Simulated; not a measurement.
Ribbons are cut from the relaxed SnS2 monolayer (P-3m1, bond 2.60 Å, gap on the mesh 1.57 eV); N counts dimer lines (armchair) or zigzag chains, and the edge energy is per length, the mean of both edges over the sheet.

Method: DFT PBE, scalar-relativistic, plane waves, PAW.

Cutoff 420 eV, Gaussian smearing of 0.05 eV, energies at zero smearing, symmetry of each start kept, collinear spin where a moment is listed.

```
                                    start atoms k mesh edge energy (eV/Å) period (Å) gap on the mesh (eV) highest filled level or Fermi level under vacuum (eV) size of the moment (μB per cell)
zigzag, N = 3, edge spins started opposed      9  1×1×15               0.116       3.622                  1.60                                                   6.57                              0.00
                          armchair, N = 7     21   1×1×5               0.166       6.402                  1.44                                                      -                                 -
```

An odd mesh misses points on the zone edge, so a gap read on it can be too wide.

Edges run without spin may have a lower magnetic state.

Cost: 2 runs of about 25 core-minutes in all, on Intel Xeon Platinum 8259CL (Skylake/Cascade Lake) (shared hosts).